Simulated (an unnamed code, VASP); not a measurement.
**AlN: VASP beside the unnamed code**

```
Al N
1.0
     3.12030    0.00000    0.00000
     0.00000    5.04076    0.00000
     0.00000    0.00000    5.30299
Al N
4 4
Cartesian
  0.0000 0.0015 1.7647
  1.5602 0.0015 4.4162
  1.5602 2.5219 0.8868
  0.0000 2.5219 3.5383
  0.0000 3.1338 1.7580
  1.5602 3.1338 4.4095
  1.5602 0.6134 0.8935
  0.0000 0.6134 3.5450
```

The cell was built by a generator and isn't the measured one.

Alike in both runs: functional LDA; k mesh 8 × 6 × 4; occupations gaussian, width 0.02 eV; no spin polarisation.

The unnamed code relaxed the structure, and its values are those at the end. VASP's run is a single point on that final structure, the one shown.

|  | VASP | unnamed code |
| --- | --- | --- |
| version | VASP 6.6.1 | unnamed code |
| potentials or method | VASP PAW LDA potentials, release 64 (Al, N) | scalar-relativistic, plane waves, PAW |
| plane-wave cutoff (eV) | 520 | 420 |
| valence electrons in the cell | 32 | 32 |

```csv
,VASP,unnamed code,unnamed code less VASP
gap on the k mesh at the Fermi level (eV),4.31,4.31,+0.003
least direct gap on the mesh (eV),4.31,4.31,+0.003
pressure (GPa),-4.3,-4.0,+0.25
rms of the force components (eV/Å),0.003,0.000,-0.0032
```

A k mesh can miss the band edges. As with any semilocal functional, this LDA gap is likely too small.

Run times:

- unnamed code: 28 s of wall time on 4 threads of an Intel Xeon at 2.7 GHz, started by `dft run input.yaml --threads 4 --pin off --max-ram 8192MiB --backend cpu --events-out ev --progress --plain --runs-dir out`.

Each run was timed once on a shared host, so it is rough. The unnamed code's time covers its whole relaxation, of 7 steps. The unnamed code was a development build.
